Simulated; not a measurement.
rocksalt-structured ThAs

Computed with an electronic-structure code (plane waves, PAW, 420 eV cutoff): HSE06, scalar-relativistic, no spin polarisation, Γ-centred 6×6×6 mesh, 0.05 eV Gaussian smearing; PAW files: the program's generated set soft_2.

```
Th As
1.0
     0.00000    2.99224    2.99224
     2.99224    0.00000    2.99224
     2.99224    2.99224    0.00000
Th As
1 1
Direct
  0.50000 0.50000 0.50000
  0.00000 0.00000 0.00000
```

The start was a prototype's sites filled with these elements; the Crystallography Open Database holds the compound in this structure.

The volume is at zero pressure for this level.

The cell has space group Fm-3m (read at 0.01 Å). In it the stress is 0.00, 0.00, 0.00, 0.00, 0.00, 0.00 GPa and the largest force component 0.000 eV/Å. Each change below starts from this cell, without further relaxation. Stress is in GPa, positive in compression, in the order xx, yy, zz, yz, xz, xy; energies are counted from the cell above and are free energies with the smearing's entropy, which match forces and stress in a metal.

One atom was moved along a Cartesian axis, and these forces appeared. Which atom, and about how far?
```
atom  Fx (eV/Å)     Fy     Fz
 Th1     -1.773  0.000  0.000
 As2      1.773  0.000  0.000
```

Atom 1 (Th) is moved by 0.20 Å along x; the energy changes by 172.5 meV per cell. Moving the other atom the opposite way is the same thing.

What stress follows from an engineering strain of -2 % in xx, atoms carried along?

5.98, 0.65, 0.65, 0.00, 0.00, 0.00 GPa; the energy changes by 18.8 meV per cell.
The change of the stress over the strain gives a clamped-atom stiffness of about 299 GPa for this component, a secant value that lies under the elastic constant in tension and over it in compression, by several per cent for each per cent of strain.

These numbers lack spin–orbit coupling. The cell is a metal with an odd number of electrons, and spin polarisation wasn't tried. Pressures of hybrids are less tightly converged. For a metal under a hybrid functional this mesh is coarse.

Time and hardware: 3 timed runs behind this (HSE06 single point; inputs of 2 atoms) took 32 s to 2.8 min of wall time each, on 4 threads of Arm Neoverse V1. Launch command: `dft run input.yaml --threads 4 --pin off --max-ram 8192MiB --backend cpu --events-out ev --progress --plain --runs-dir out`. The hosts were shared, and the program was a development build.
